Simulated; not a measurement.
# YbZn (CsCl type): zero-pressure volume and bulk modulus with r²SCAN + D4

An exercise on one series of results from a longer session: the logs are not shown, and one member is left open.

Method: DFT r²SCAN + D4, scalar-relativistic, plane waves, PAW.

### Starting point

The structure is cubic, space group Pm-3m (No. 221). The conventional cell has a = 3.629 Å, b = 3.629 Å, c = 3.629 Å, α = 90.00°, β = 90.00°, γ = 90.00°. Yb (site symmetry m-3m) has 8 Zn at 3.14 Å as nearest neighbours. Around Zn (site symmetry m-3m) lie 8 Yb at 3.14 Å.

Coordinates:

```
CELL_PARAMETERS angstrom
3.62900 0.00000 0.00000
0.00000 3.62900 0.00000
0.00000 0.00000 3.62900
ATOMIC_POSITIONS crystal
Yb 0.00000 0.00000 0.00000
Zn 0.50000 0.50000 0.50000
```

At PBE, an earlier run found -1.42 GPa for this cell of 23.896 Å³/atom (8×8×8 mesh), a metal on this mesh.

The first run:

Input file input.yaml:

```yaml
crystal:
  lattice:
    - [3.6289993118, 0.0, 0.0]
    - [0.0, 3.6289993118, 0.0]
    - [0.0, 0.0, 3.6289993118]
  atoms:
    - { symbol: Yb, position: [0.0, 0.0, 0.0] }
    - { symbol: Zn, position: [0.5, 0.5, 0.5] }
basis:
  ecutwfc: 500
  ecutrho_ratio: 4
kpoints:
  mp_grid: { grid: [8, 8, 8] }
hamiltonian:
  xc: r2scan
  dispersion: d4
scf:
  occupations: { method: gaussian, width: 0.05 }
output:
  forces: true
  stress: true
  eigenvalues: true
```

Command:

```bash
$ dft run input.yaml --threads 4 --pin off --max-ram 6144MiB --backend cpu --events-out ev --progress --plain --runs-dir out
```

Steps of the session up to this table: At the given cell; Stepping to 23.330 Å³/atom; Stepping to 21.978 Å³/atom; Volume × 0.98 of the new zero; Volume × 1.02 of the new zero; Volume × 0.96 of the new zero; Volume × 1.04 of the new zero.

One table of the session follows, with a row left open; its other results are not shown here.

It belongs to the step «Energy and pressure against volume». 

| volume (Å³/atom) | energy (meV/atom) | pressure (GPa) |
| --- | --- | --- |
| 21.099 | 6.13 | 2.30 |
| 21.539 | 1.50 | 1.10 |
| 21.978 | 0.00 | 0.02 |
| 22.418 | ? | ? |
| 22.857 | 5.16 | -1.83 |

Q: Estimate the row for volume (Å³/atom) = 22.418 from the others.

Worked estimate for «energy (meV/atom)». A straight line through the neighbours (21.978, 0.00) and (22.857, 5.16) gives 0.00 + (5.16 − 0.00) × (22.418 − 21.978) / (22.857 − 21.978) = 2.58; a parabola fitted to 3 rows on both sides gives 1.22.

As computed: energy (meV/atom): 1.31; pressure (GPa): -0.96. In «energy (meV/atom)» the line misses by +1.27 and the parabola by -0.09.

Timing: 8 of the runs behind this (inputs of 2 atoms) needed 2 to 4.7 s of wall time each (median 4.2 s), on 4 threads of Arm Neoverse N1. Of these: PBE single point, 2 s. The hosts were shared, so the times are rough. The program was a development build.
